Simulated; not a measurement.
The calculation used DFT PBE, scalar-relativistic, plane waves, PAW. All cells share a 420 eV cutoff and Γ-centred k meshes spaced at most about 0.3 Å⁻¹ (about 0.25 or finer for metals, 2π included). No spin polarisation.

Each guess is relaxed in cell and atoms at zero pressure, on a coarse mesh first where it starts far from rest and then on a converged one. The steps can't lower the symmetry of the start, but it can rise. Energies are static (0 K, no zero-point motion).

Two unrelaxed guesses for Ga2SnO3:

A.

```
CELL_PARAMETERS angstrom
5.72770 0.00000 0.00000
-2.86385 4.96034 0.00000
0.00000 0.00000 3.17609
ATOMIC_POSITIONS crystal
Ga 0.33333 0.66667 0.00000
Ga 0.66667 0.33333 0.00000
Sn 0.00000 0.00000 0.00000
O 0.50000 0.00000 0.50000
O 0.50000 0.50000 0.50000
O 0.00000 0.50000 0.50000
```

B.

```
CELL_PARAMETERS angstrom
-3.68949 3.68949 3.54249
3.68949 -3.68949 3.54249
3.68949 3.68949 -3.54249
ATOMIC_POSITIONS crystal
Ga 0.75000 0.25000 0.50000
Ga 0.25000 0.75000 0.50000
Sn 0.50000 0.50000 0.00000
O 0.50000 0.00000 0.50000
O 0.00000 0.50000 0.50000
O 0.00000 0.00000 0.00000
```

Task: Which guess leads to the lower structure, and by how much?

Result: A ends lower, by 0.84 eV/atom. A: P6/mmm at 15.0 Å³/atom → P6/mmm at 13.0 Å³/atom; B: I4/mmm at 32.1 Å³/atom → I4/mmm at 17.7 Å³/atom. Counting O atoms around Ga and Sn (those within 1.25 times the shortest such distance or 1.15 times the sum of covalent radii, 1.27 where that leaves under three; the shortest distance is added where it exceeds 1.18 times the sum of covalent radii), the end of A has Ga 6, Sn 12 from 3.2 Å and the end of B has Ga 2, Sn 4 from 2.7 Å. End of A. Conventional cell: a = 5.653 Å, c = 2.822 Å. Ga is surrounded by 6 O at 2.16 Å; Sn has 2 Sn at 2.82 Å and 12 O at 3.16 Å; around O lie 4 Ga at 2.16 Å, 6 O at 2.82–2.83 Å and 4 Sn at 3.16 Å. End of B. Conventional cell: a = 5.338 Å, c = 7.448 Å. Ga is surrounded by 2 O at 1.86 Å; Sn is surrounded by 4 O at 2.67 Å; O on a site of symmetry mmm is surrounded by 2 Ga at 1.86 Å, 2 O at 2.67 Å and 2 Sn at 2.67 Å; 1 more site not described.

Ends held by symmetry can be saddle points. Neither end is the lowest form computed: that has space group P-3m1 (No. 164) and lies 0.49 eV/atom below the better end. O stands nearly free of neighbours here, and without spin polarisation the energy of such atoms comes out too high. Some candidate types were left out of the draw beforehand, so a known form may be missing.
